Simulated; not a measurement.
Computed with DFT PBE, scalar-relativistic, plane waves, PAW. All cells share a 420 eV cutoff and Γ-centred k meshes spaced at most about 0.3 Å⁻¹ (about 0.25 or finer for metals, 2π included). No spin polarisation in the final relaxations.

All energies are static (0 K, no zero-point motion).

Two forms of CaBW were relaxed alike.

1.

```cif
data_structure
_symmetry_space_group_name_H-M 'P-6m2'
_symmetry_Int_Tables_number 187
_cell_length_a 3.6872
_cell_length_b 3.6872
_cell_length_c 4.8549
_cell_angle_alpha 90.000
_cell_angle_beta 90.000
_cell_angle_gamma 120.000
_cell_volume 57.16
loop_
_atom_site_label
_atom_site_type_symbol
_atom_site_symmetry_multiplicity
_atom_site_Wyckoff_symbol
_atom_site_fract_x
_atom_site_fract_y
_atom_site_fract_z
_atom_site_occupancy
Ca1 Ca 1 a 0.00000 0.00000 0.00000 1
B1 B 1 d 0.33333 0.66667 0.50000 1
W1 W 1 f 0.66667 0.33333 0.50000 1
```

2.

```cif
data_structure
_symmetry_space_group_name_H-M 'P4/nmm:1'
_symmetry_Int_Tables_number 129
_cell_length_a 4.2309
_cell_length_b 4.2309
_cell_length_c 6.6362
_cell_angle_alpha 90.000
_cell_angle_beta 90.000
_cell_angle_gamma 90.000
_cell_volume 118.79
loop_
_atom_site_label
_atom_site_type_symbol
_atom_site_symmetry_multiplicity
_atom_site_Wyckoff_symbol
_atom_site_fract_x
_atom_site_fract_y
_atom_site_fract_z
_atom_site_occupancy
Ca1 Ca 2 c 0.00000 0.50000 0.14815 1
B1 B 2 b 0.00000 0.00000 0.50000 1
W1 W 2 c 0.50000 0.00000 0.43107 1
```

Question: Which form is favoured at zero pressure, and by what margin per atom?

Answer: Cell 2 is lower, by 0.31 eV/atom. Cell 1 has space group P-6m2 (No. 187), 19.1 Å³/atom and no gap on its mesh; cell 2 has space group P4/nmm (No. 129), 19.8 Å³/atom and no gap. Counting B atoms around Ca and W (those within 1.25 times the shortest such distance or 1.15 times the sum of covalent radii, 1.27 where that leaves under three; the shortest distance is added where it exceeds 1.18 times the sum of covalent radii), cell 1 has Ca 6 from 3.2 Å, W 3 and cell 2 has Ca 4 from 3.2 Å, W 4. The lower one is the more open, so pressure narrows the difference. Even the lower one lies +0.29 eV/atom against the reference forms of the elements (uncorrected), so neither is stable at this level. Both come from invented guesses. A third cell relaxed alike, in P4/mmm, lies 242 meV/atom below the lower of the two.

These runs have no spin–orbit coupling, which can matter for W. A magnetic state wasn't ruled out in cells without spin, among them P-6m2. Cells relaxed within their symmetry can be saddle points.

Timing: 3 of the runs behind this (PBE cell relaxation; inputs of 3 to 6 atoms) took 20 to 62 s of wall time each, on one thread of Intel Xeon 6975P-C (Granite Rapids). Launch command: `dft run input.yaml --threads 1 --pin off --max-ram 2560MiB --backend cpu --events-out ev --progress --plain --runs-dir out`. The hosts were shared, and the program was a development build.
